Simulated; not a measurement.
## Energy ranking of GaSn3Te3N structures

Computed with an electronic-structure code, DFT PBE, scalar-relativistic, plane waves, PAW. Settings: cutoff 420 eV, Γ-centred meshes spaced at most about 0.3 Å⁻¹, and about 0.25 Å⁻¹ or finer for metals (2π included), Gaussian smearing. No spin polarisation.

Energies over the elements count from the elements' standard structures at the same level (N₂ as a molecule), with no fitted energy shifts. The references include grey tin.

These are static total energies at zero pressure. Only the structures computed here compete, so a lower one can exist. The k mesh leaves some 4 meV/atom of noise in the energy of each metallic cell. These runs have no spin–orbit coupling, which can matter for Te. The reference form of Te is held partly by dispersion forces, which this level lacks.

Invented guesses were relaxed alike, and ends that match in structure were merged. ΔE counts from the first row. Coordination counts N or Te atoms around Ga and Sn (for each partner element, those within 1.25 times its shortest distance or 1.15 times the sum of covalent radii, where it is the nearest in units of that sum or under 1.3; a plus sign parts groups by distance over the sum of covalent radii; the shortest distance is added where it exceeds 1.18 times the sum of covalent radii; a slash parts the counts of unlike sites). The ends were matched against large subsets of the Crystallography Open Database and the Materials Project, so a missing match doesn't prove that a structure is unreported.

| # | reached from | type and space group | atoms | Å³/atom | coordination | ΔE (meV/atom) | gap on mesh (eV) | in databases |
| --- | --- | --- | --- | --- | --- | --- | --- | --- |
| 1 | Li3CuOF3 type (P4/mmm) | P4/mmm (No. 123) | 8 | 28.5 | Ga 2, Sn 1+4/6 | 0 | 0.00 | no match |
| 2 | Cu3TeS3Cl type (R3m) | R3m (No. 160) | 8 | 34.9 | Ga 3, Sn 4 | 3 | 0.00 | no match |
| 3 | random cell | P6/mmm (No. 191) | 8 | 26.1 | Ga 2 from 3.1 Å, Sn 2 | 536 | 0.00 | no match |

The first two are tied within the noise. The first: Space group P4/mmm (No. 123), tetragonal, a = 4.309 Å, c = 12.292 Å. Ga has 2 Te at 2.99 Å and 4 N at 3.05 Å; Sn on a site of symmetry 4mm has 1 N at 2.06 Å and 4 Te at 3.18 Å; Sn on a site of symmetry 4/mmm is surrounded by 6 Te at 3.05–3.16 Å; Te on a site of symmetry 4mm has 1 Ga at 2.99 Å and 5 Sn at 3.16–3.18 Å; around N lie 2 Sn at 2.06 Å and 4 Ga at 3.05 Å; 1 more site not described. Its energy over the elements is +0.13 eV/atom. The separate elements lie lower, so it is unstable against them. An observed structure of this formula, if there is one, may be missing.

```cif
data_structure
_symmetry_space_group_name_H-M 'P 1'
_symmetry_Int_Tables_number 1
_cell_length_a 4.3095
_cell_length_b 4.3095
_cell_length_c 12.2919
_cell_angle_alpha 90.000
_cell_angle_beta 90.000
_cell_angle_gamma 90.000
_cell_volume 228.28
loop_
_atom_site_label
_atom_site_type_symbol
_atom_site_fract_x
_atom_site_fract_y
_atom_site_fract_z
_atom_site_occupancy
Ga1 Ga 0.50000 0.50000 0.00000 1
Sn1 Sn 0.00000 0.00000 0.16799 1
Sn2 Sn 0.50000 0.50000 0.50000 1
Sn3 Sn 0.00000 0.00000 0.83201 1
Te1 Te 0.50000 0.50000 0.24310 1
Te2 Te 0.00000 0.00000 0.50000 1
Te3 Te 0.50000 0.50000 0.75690 1
N1 N 0.00000 0.00000 0.00000 1
```

The second: Space group R3m (No. 160), trigonal, a = 8.116 Å, c = 14.699 Å. Ga has 3 Te at 2.79 Å; Sn is surrounded by 1 N at 2.15 Å, 2 Te at 3.01 Å and 1 Te at 3.26 Å; Te has 1 Ga at 2.79 Å, 2 Sn at 3.01 Å and 1 Sn at 3.26 Å; N has 3 Sn at 2.15 Å. The shortest distance is 2.06 Å (Sn–N) in the first and 2.15 Å (Sn–N) in the second. Cells relaxed within their symmetry can be saddle points.

```cif
data_structure
_symmetry_space_group_name_H-M 'R3m:H'
_symmetry_Int_Tables_number 160
_cell_length_a 8.1164
_cell_length_b 8.1164
_cell_length_c 14.6988
_cell_angle_alpha 90.000
_cell_angle_beta 90.000
_cell_angle_gamma 120.000
_cell_volume 838.57
loop_
_atom_site_label
_atom_site_type_symbol
_atom_site_symmetry_multiplicity
_atom_site_Wyckoff_symbol
_atom_site_fract_x
_atom_site_fract_y
_atom_site_fract_z
_atom_site_occupancy
Ga1 Ga 3 a 0.33333 0.66667 0.91459 1
Sn1 Sn 9 b 0.48072 0.51928 0.25261 1
Te1 Te 9 b 0.50365 0.49635 0.47300 1
N1 N 3 a 0.33333 0.66667 0.21455 1
```
